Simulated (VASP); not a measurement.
# SnS2 in VASP: further runs, part 2 of 2

VASP 6.6.1. The steps go on from the part before.

## 3. Single point, PBE, non-collinear spin, zero start, spin-orbit coupling

INCAR

```
  ALGO = Fast
  DIPOL = 0.5 0.5 0.303
  EDIFF = 1E-7
  ENCUT = 520
  GGA = PE
  GGA_COMPAT = F
  IDIPOL = 3
  ISIF = 2
  ISMEAR = 0
  LASPH = T
  LCHARG = F
  LDIPOL = T
  LNONCOLLINEAR = T
  LORBIT = 11
  LORBMOM = T
  LREAL = F
  LSORBIT = T
  LWAVE = F
  MAGMOM = 0 0 0 0 0 0 0 0 0
  NBANDS = 39
  NELM = 150
  PREC = Accurate
  SIGMA = 0.01
```

KPOINTS

```
k-points
0
Gamma
  6 6 1
```

POSCAR

```
SnS2
1.0
    3.6705802759      0.0000000000      0.0000000000
   -1.8352901379      3.1788157656      0.0000000000
    0.0000000000      0.0000000000     29.6879249488
Sn S
1 2
Direct
    0.0000000000      0.0000000000      0.3031535554
    0.3333333333      0.6666666667      0.3523903117
    0.6666666667      0.3333333333      0.2539167990
```

Potentials or basis: VASP PAW PBE potentials, release 64 (Sn_d, S).

On the command line:

```
$ cat potpaw_PBE.64/Sn_d/POTCAR potpaw_PBE.64/S/POTCAR > POTCAR
$ mpirun -np 1 vasp_ncl > vasp.out
```

OUTCAR:

```text
EDIFF = 1E-7
   ENCUT = 520
   GGA = PE
   ISIF = 2
   ISMEAR = 0
   LASPH = T
   LNONCOLLINEAR = T
   LORBIT = 11
   LREAL = F
   LSORBIT = T
   NELM = 150
   PREC = Accurate

 ion  position               nearest neighbor table
   1  0.000  0.000  0.303-   2 2.57   2 2.57   2 2.57   3 2.57   3 2.57   3 2.57
   2  0.333  0.667  0.352-   1 2.57   1 2.57   1 2.57
   3  0.667  0.333  0.254-   1 2.57   1 2.57   1 2.57

  LATTYP: Found a hexagonal cell.
 ALAT       =     3.6705802759
 C/A-ratio  =     8.0880740148

  Lattice vectors:

 A1 = (   3.6705802759,   0.0000000000,   0.0000000000)
 A2 = (  -1.8352901379,   3.1788157656,   0.0000000000)
 A3 = (   0.0000000000,   0.0000000000,  29.6879249488)

Analysis of symmetry for initial positions (statically):
=====================================================================
 Subroutine PRICEL returns:
 Original cell was already a primitive cell.

 Routine SETGRP: Setting up the symmetry group for a
 hexagonal supercell.

 Subroutine GETGRP returns: Found 12 space group operations
 (whereof  6 operations were pure point group operations)
 out of a pool of 24 trial point group operations.

The static configuration has the point symmetry C_3v.
 The point group associated with its full space group is D_3d.

Analysis of symmetry for dynamics (positions and initial velocities):
=====================================================================
 Subroutine PRICEL returns:
 Original cell was already a primitive cell.

 Routine SETGRP: Setting up the symmetry group for a
 hexagonal supercell.

 Subroutine GETGRP returns: Found 12 space group operations
 (whereof  6 operations were pure point group operations)
 out of a pool of 24 trial point group operations.

The dynamic configuration has the point symmetry C_3v.
 The point group associated with its full space group is D_3d.

Analysis of structural, dynamic, and magnetic symmetry:
=====================================================================
 Subroutine PRICEL returns:
 Original cell was already a primitive cell.

 Routine SETGRP: Setting up the symmetry group for a
 hexagonal supercell.

 Subroutine GETGRP returns: Found 12 space group operations
 (whereof  6 operations were pure point group operations)
 out of a pool of 24 trial point group operations.

The overall configuration has the point symmetry C_3v.
 The point group associated with its full space group is D_3d.

 Subroutine INISYM returns: Found 12 space group operations
 (whereof  6 operations are pure point group operations),
 and found     1 'primitive' translations

----------------------------------------------------------------------------------------

                                     Primitive cell

  volume of cell :     346.4016

  direct lattice vectors                    reciprocal lattice vectors
     3.670580276  0.000000000  0.000000000     0.272436488  0.157291280  0.000000000
    -1.835290138  3.178815766  0.000000000     0.000000000  0.314582560  0.000000000
     0.000000000  0.000000000 29.687924949     0.000000000  0.000000000  0.033683728

[... 427 lines left out ...]
  Direction    XX          YY          ZZ          XY          YZ          ZX
  --------------------------------------------------------------------------------------
  -------------------------------------------------------------------------------------
  Total        0.8883983      0.8883983      0.7971680      0.0000000      0.0000000      0.0000000
  in kB        4.1090211      4.1090211      3.6870626      0.0000000      0.0000000      0.0000000
  external PRESSURE =       3.9683682 kB  Pullay stress =       0.0000000 kB

 VOLUME and BASIS-vectors are now :
 -----------------------------------------------------------------------------
  energy-cutoff  :      520.00
  volume of cell :      346.40
      direct lattice vectors                 reciprocal lattice vectors
     3.670580276  0.000000000  0.000000000     0.272436488  0.157291280  0.000000000
    -1.835290138  3.178815766  0.000000000     0.000000000  0.314582560  0.000000000
     0.000000000  0.000000000 29.687924949     0.000000000  0.000000000  0.033683728

 POSITION                                       TOTAL-FORCE (eV/Angst)
 -----------------------------------------------------------------------------------
      0.00000      0.00000      9.00000        -0.000000      0.000000      0.000000
     -0.00000      2.11921     10.46174        -0.000000      0.000000      0.280693
      1.83529      1.05961      7.53826         0.000000     -0.000000     -0.280693
 -----------------------------------------------------------------------------------
    total drift:                                0.000000     -0.000000      0.000121

  FREE ENERGIE OF THE ION-ELECTRON SYSTEM (eV)
  ---------------------------------------------------
  free  energy   TOTEN  =       -13.2406207848 eV

  energy  without entropy=      -13.2406207848  energy(sigma->0) =      -13.24062078

 vacuum level on the upper side and lower side of the slab         2.208         2.208

 orbital moment (x)

 # of ion     p       d       tot
 ----------------------------------------
  1         0.000  -0.000  -0.000
  2         0.000   0.000   0.000
  3         0.000   0.000   0.000
 ----------------------------------------
            0.000  -0.000   0.000

 orbital moment (y)

 # of ion     p       d       tot
 ----------------------------------------
  1        -0.000  -0.000  -0.000
  2         0.000   0.000   0.000
  3         0.000   0.000   0.000
 ----------------------------------------
            0.000  -0.000  -0.000

 orbital moment (z)

 # of ion     p       d       tot
 ----------------------------------------
  1         0.000   0.000   0.000
  2         0.000   0.000   0.000
  3         0.000   0.000   0.000
 ----------------------------------------
            0.000   0.000   0.000

 Spin-Orbit-Coupling matrix elements

 Ion:    1  E_soc:     -0.0860171
 l=   1
     0.0000000    -0.0083535    -0.0083760
    -0.0083535     0.0000000    -0.0083535
    -0.0083760    -0.0083535     0.0000000
 l=   2
     0.0000000    -0.0011896     0.0000000    -0.0011896    -0.0048037
    -0.0011896     0.0000000    -0.0035928    -0.0011777    -0.0011896
     0.0000000    -0.0035928     0.0000000    -0.0035928     0.0000000
    -0.0011896    -0.0011777    -0.0035928     0.0000000    -0.0011896
    -0.0048037    -0.0011896     0.0000000    -0.0011896     0.0000000
 l=   3
     0.0000000     0.0000000     0.0000000     0.0000000     0.0000000     0.0000000     0.0000000
     0.0000000     0.0000000     0.0000000     0.0000000     0.0000000     0.0000000     0.0000000
     0.0000000     0.0000000     0.0000000     0.0000000     0.0000000     0.0000000     0.0000000
     0.0000000     0.0000000     0.0000000     0.0000000     0.0000000     0.0000000     0.0000000
[... 29 lines left out ...]
 l=   2
     0.0000000     0.0000000     0.0000000     0.0000000     0.0000000
     0.0000000     0.0000000     0.0000000     0.0000000     0.0000000
     0.0000000     0.0000000     0.0000000     0.0000000     0.0000000
     0.0000000     0.0000000     0.0000000     0.0000000     0.0000000
     0.0000000     0.0000000     0.0000000     0.0000000     0.0000000
 l=   3
     0.0000000     0.0000000     0.0000000     0.0000000     0.0000000     0.0000000     0.0000000
     0.0000000     0.0000000     0.0000000     0.0000000     0.0000000     0.0000000     0.0000000
     0.0000000     0.0000000     0.0000000     0.0000000     0.0000000     0.0000000     0.0000000
     0.0000000     0.0000000     0.0000000     0.0000000     0.0000000     0.0000000     0.0000000
     0.0000000     0.0000000     0.0000000     0.0000000     0.0000000     0.0000000     0.0000000
     0.0000000     0.0000000     0.0000000     0.0000000     0.0000000     0.0000000     0.0000000
     0.0000000     0.0000000     0.0000000     0.0000000     0.0000000     0.0000000     0.0000000

 total charge

# of ion       s       p       d       tot
------------------------------------------
    1        1.015   1.039  10.145  12.199
    2        1.363   2.342   0.000   3.705
    3        1.363   2.342   0.000   3.705
--------------------------------------------------
tot          3.740   5.724  10.145  19.609

 magnetization (x)

# of ion       s       p       d       tot
------------------------------------------
    1       -0.000   0.000  -0.000  -0.000
    2       -0.000  -0.000   0.000  -0.000
    3       -0.000   0.000   0.000  -0.000
--------------------------------------------------
tot         -0.000  -0.000  -0.000  -0.000

 magnetization (y)

# of ion       s       p       d       tot
------------------------------------------
    1        0.000   0.000   0.000   0.000
    2        0.000   0.000   0.000   0.000
    3        0.000   0.000   0.000   0.000
--------------------------------------------------
tot          0.000   0.000   0.000   0.000

 magnetization (z)

# of ion       s       p       d       tot
------------------------------------------
    1       -0.000  -0.000   0.000   0.000
    2       -0.000  -0.000   0.000  -0.000
    3       -0.000  -0.000   0.000  -0.000
--------------------------------------------------
tot         -0.000  -0.000   0.000  -0.000
```

OSZICAR:

```text
N       E                     dE             d eps       ncg     rms          rms(c)
[... 20 lines left out ...]
RMM:  21    -0.132406177482E+02   -0.89835E-06   -0.98761E-08   598   0.145E-03    0.325E-04
RMM:  22    -0.132406189158E+02   -0.11677E-05   -0.21594E-08   510   0.974E-04    0.219E-04
RMM:  23    -0.132406200695E+02   -0.11537E-05   -0.38027E-08   530   0.871E-04    0.285E-04
RMM:  24    -0.132406202169E+02   -0.14740E-06   -0.13757E-08   430   0.692E-04    0.211E-04
RMM:  25    -0.132406205939E+02   -0.37703E-06   -0.20483E-08   464   0.745E-04    0.134E-04
RMM:  26    -0.132406207047E+02   -0.11076E-06   -0.27613E-08   414   0.822E-04    0.111E-04
RMM:  27    -0.132406207848E+02   -0.80060E-07   -0.43249E-08   370   0.939E-04
   1 F= -.13240621E+02 E0= -.13240621E+02  d E =-.804752E-47  mag=    -0.0000    -0.0000     0.0000
```

stdout:

```text
POSCAR found type information on POSCAR SnS
 POSCAR found :  2 types and       3 ions
 scaLAPACK will be used
 LDA part: xc-table for (Slater+PW92), standard interpolation
 POSCAR, INCAR and KPOINTS ok, starting setup
 FFT: planning ... GRIDC
 FFT: planning ... GRID_SOFT
 FFT: planning ... GRID
 WAVECAR not read
 entering main loop
 num prob  num prob  num prob RMM:  24    -0.132406202169E+02   -0.14740E-06   -0.13757E-08   430   0.692E-04    0.211E-04
WARNING in EDDRMM: call to ZHEGV failed, returncode =   8  4     22
 num prob RMM:  25    -0.132406205939E+02   -0.37703E-06   -0.20483E-08   464   0.745E-04    0.134E-04
WARNING in EDDRMM: call to ZHEGV failed, returncode =   8  4     25
WARNING in EDDRMM: call to ZHEGV failed, returncode =   8  4     25
 num prob  num prob WARNING in EDDRMM: call to ZHEGV failed, returncode =   8  4     26
```

Wall time 5.1 min (1 thread of AMD EPYC 9R45 (Zen 5), shared host); peak memory 1.1 GiB.

Results:

```yaml
Free_energy: -13.2406 eV
Largest_force: 0.281 eV/Å
Net_moment: 0.00 μB per cell
Valence_electrons_inside_the_program's_atomic_spheres: Sn 12.20; S 3.71
```

Forces on the atoms (eV/Å):
```
Sn   0.000  0.000  0.000
S    0.000  0.000  0.281
S    0.000  0.000 -0.281
```

Moments on the atoms (μB; x, y, z):
```
Sn  0.00 0.00 0.00
S   0.00 0.00 0.00
S   0.00 0.00 0.00
```
